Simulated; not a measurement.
LaGe, a cell with some sites substituted

```
Ge La
1.0
     0.04718    2.92034    3.00373
     3.19448   -0.09040    3.14131
     3.09548    2.95892    0.00860
Ge La
1 1
Cartesian
  3.2392 5.7083 3.1069
  3.1509 2.7934 3.2580
```

Level: PBE, no spin polarisation; 420 eV; 5×5×5 (shifted by 0.5, 0.5, 0 steps) mesh; fermi-dirac occupations (width 0.0104 eV); the program, fixed geometry.

**Question.** What is the formation energy?

**Answer.** -0.56 eV an atom against the elements' usual phases (free molecules for gases, crystals otherwise, with no correction for O₂ or N₂), so it is bound against them; other compounds may still compete. Relaxing would lower it.

**Question.** Is there a gap?

**Answer.** It is a metal, with about 2.9 states/eV a cell as the mean within 0.25 eV of the Fermi level, mostly Ge p (50 %) and La d (39 %).

**Question.** What does the stress say?

**Answer.** The pressure is 4.5 GPa (compression positive), so with the atoms held at these fractions the cell would first expand. The principal stresses 1.9, 4.2, 7.3 GPa differ, so its shape would change too.

**Question.** Give the Bader charges.

**Answer.** Bader charges in e: La +1.28, Ge -1.28. In the mean La gives up most and Ge takes most.

**Question.** What do density and ELF say about some of the short contacts?

**Answer.** Ge–La at 2.92 Å: least valence density 0.27 e/Å³ and ELF 0.31 there. Both are smooth PAW fields, read partly inside the augmentation spheres.

**Question.** Which atom feels the largest force, and which way?

**Answer.** The largest is on Ge1 (and as large on other atoms): 0.42 eV/Å, components (-0.25, 0.30, 0.16). It makes 131° with the line to a nearest neighbour, La2 at 2.92 Å.

Origin: a cell with some sites substituted, so it need not be a known compound. Caveats: many states at the Fermi level without spin polarisation, so a magnetic state may lie lower; the k mesh is coarse if the cell is a metal; f levels without a U or exact exchange are poorly placed.

Timing: the run behind this (2 atoms in its input) needed 18 s of wall time on 2 threads (processor not recorded). Command: `dft run input.yaml --threads 2 --pin off --max-ram 2560MiB --backend cpu --events-out ev --progress --plain --runs-dir out`. The program was a development build.
